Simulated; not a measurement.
Calculated with an electronic-structure code: NiSb2, settings compared

Launch command:

```bash
dft run input.yaml --threads 1 --pin off --max-ram 2560MiB --backend cpu --events-out ev --progress --plain --runs-dir out
```

The input file (plane waves):

```yaml
crystal:
  lattice:
    - [5.584081, 0.0, 0.0]
    - [0.0, 5.584081, 0.0]
    - [0.0, 0.0, 3.686484]
  atoms:
    - { symbol: Ni, position: [0.0, 0.0, 0.0] }
    - { symbol: Ni, position: [0.5, 0.5, 0.5] }
    - { symbol: Sb, position: [0.303, 0.303, 0.0] }
    - { symbol: Sb, position: [0.197, 0.803, 0.5] }
    - { symbol: Sb, position: [0.697, 0.697, 0.0] }
    - { symbol: Sb, position: [0.803, 0.197, 0.5] }
  symmetry: { tolerance: 0.0003 }
kpoints:
  mp_grid: { grid: [3, 3, 5], shift: [0, 0, 0] }
magnetization:
  spin_polarized: false
scf:
  occupations: { method: methfessel_paxton, width: 0.0315 }
hamiltonian:
  pseudopotentials: { kind: paw }
  xc: r2scan
basis:
  ecutwfc: 500
output:
  forces: true
  stress: true
  eigenvalues: true
```

Origin of the cell: a known structure type with other elements, at an estimated volume, so it need not be a known compound.

Output of this run (shortened):

```
SCF iter   1: F=—  HF=-37685.574954 eV  Δρ=2.64e-2  dr2=7.02e-1  dr2_τ=1.57e-1  defer=5
SCF iter   2: F=—  HF=-37685.932635 eV  S|Δr|=    0.00e0  Δρ=5.13e-2  dr2=2.07e0  dr2_τ=8.13e-3  defer=33  recentre
SCF iter   3: F=—  HF=-37685.701780 eV  S|Δr|=    0.00e0  Δρ=8.44e-3  dr2=7.15e-2  dr2_τ=2.73e-4  defer=33
SCF iter   4: F=—  HF=-37685.697499 eV  S|Δr|=    0.00e0  Δρ=3.36e-3  dr2=7.79e-3  dr2_τ=5.33e-5  defer=17
SCF iter   5: F=—  HF=-37685.697289 eV  S|Δr|=    0.00e0  Δρ=1.53e-3  dr2=1.69e-3  dr2_τ=1.07e-5  defer=8
SCF iter   6: F=—  HF=-37685.697383 eV  S|Δr|=    0.00e0  Δρ=2.25e-4  dr2=3.99e-5  dr2_τ=5.42e-7  defer=33
SCF iter   7: F=—  HF=-37685.697404 eV  S|Δr|=    0.00e0  Δρ=1.35e-4  dr2=1.34e-5  dr2_τ=4.54e-8  defer=33
SCF iter   8: F=—  HF=-37685.697404 eV  S|Δr|=    0.00e0  Δρ=3.41e-5  dr2=7.60e-7  dr2_τ=3.01e-9  defer=33
SCF iter   9: F=-37685.697404 eV  HF=-37685.697404 eV  S|Δr|=    0.00e0  Δρ=5.82e-6  dr2=2.24e-8  dr2_τ=4.14e-10
SCF 1 converged in 9 iterations: F = -37685.697404 eV  dr2 = 2.24e-8
SCF converged after 9 iterations
Stability not checked: this state was not tested for a lower state beside it, because cold or Methfessel-Paxton smearing, or corrected tetrahedra, fill the levels in a way that the test cannot read (fill_not_monotonic; […]
Free energy (F): -37685.697404 eV
Harris-Foulkes:  -37685.697404 eV  (|F-HF|=7.23e-9)
Internal energy: -37685.696683 eV  (E = F + TS)
E sigma→0 (E₀):  -37685.697224 eV
Entropy (-TS):   -0.000721 eV (-0.120 meV/atom)
Fermi energy:    14.752065 eV
--- Per-component energies (eV) ---
  E_band       = -1209.559746
  E_kinetic    = 1415.073780
  E_local      = -14980.954132  (includes V_loc(G=0)·N_el)
  E_nonlocal   = 2742.091548
  E_hartree    = 6695.491908
  E_xc         = -675.607790
  E_vxc        = -658.532085  (∫ρ·V_xc dr)
  E_paw        = -21705.487024  (= ΣΔE_a)
  E_vpaw       = -3164.465251  (= ΣTr[D̂ρ^β])
  E_aug_tail   = 0.000469  (compensation charges beyond the density's cutoff)
  E_vtau       = 46.253075  (kinetic-family band-sum trace: ∫τ·v_τ [+ j·A + Jᵃ·Aᵃ] dr)
  E_ewald      = -11177.729451
  E_core_change = 1.424011  (= ΣΔE_core)
  E_smearing   = -0.000721  (= −TS)
  Σ components = -37685.697404   (vs F -37685.697404, Δ=0.00e0)
--- Forces (eV/Å), atoms counted from 1 ---
  atom   1  Ni     0.000000    -0.000000     0.000000
  atom   2  Ni     0.000000     0.000000     0.000000
  atom   3  Sb    -0.577001    -0.577001     0.000000
  atom   4  Sb     0.577001    -0.577001     0.000000
  atom   5  Sb     0.577001     0.577001     0.000000
  atom   6  Sb    -0.577001     0.577001     0.000000
  max |Σ_I F_I| component: 1.11e-16 eV/Å
--- Stress (GPa, compression-positive) ---
       18.610627       0.000000       0.000000
        0.000000      18.610627       0.000000
        0.000000       0.000000      24.342181
  P = ⅓ Tr σ = 20.5211 GPa (205.211 kbar)
```

The same input was run again with these changes:

1. `scf.algorithm` default → density_mixing; `scf.mixing.preconditioner` default → resta; `scf.eigensolver.kind` default → davidson; `basis.precision` default → f64
2. `basis.ecutrho_ratio` default → 12; `scf.eigensolver.kind` default → davidson; `basis.precision` default → f64; `hamiltonian.xc` r2scan → pbesol
3. `basis.ecutwfc` 500 → "44.1 Ry"; `scf.initial_density.chi_scale` default → 0.1
4. `hamiltonian.dispersion` default → d3bj; `hamiltonian.xc` r2scan → rpbe; `scf.eigensolver.kind` default → davidson

```tsv
run	end	SCF iterations	P (GPa)	max force component (eV/Å)	moment (μB)	ΔE(σ→0) (meV/atom)
base	converged	9	20.52	0.577	–	0
1	converged	11	20.52	0.577	–	0.00
2	converged	7	17.30	0.608	–	–
3	converged	14	20.52	0.577	–	-0.88
4	converged	8	-3.80	0.620	–	–
```

Energies are compared only where functional, datasets, charge and starting cell are the same.

Caveats of the base run: no spin polarisation, so a magnetic state may lie lower; no spin-orbit coupling, though heavy elements are present; the k mesh is coarse if the cell is a metal.

Run 4: forces of this functional can be a tenth off on datasets made under PBE.

The base run ran for 12 s of wall time on 1 CPU thread(s) of a shared host, from the program's own first density.
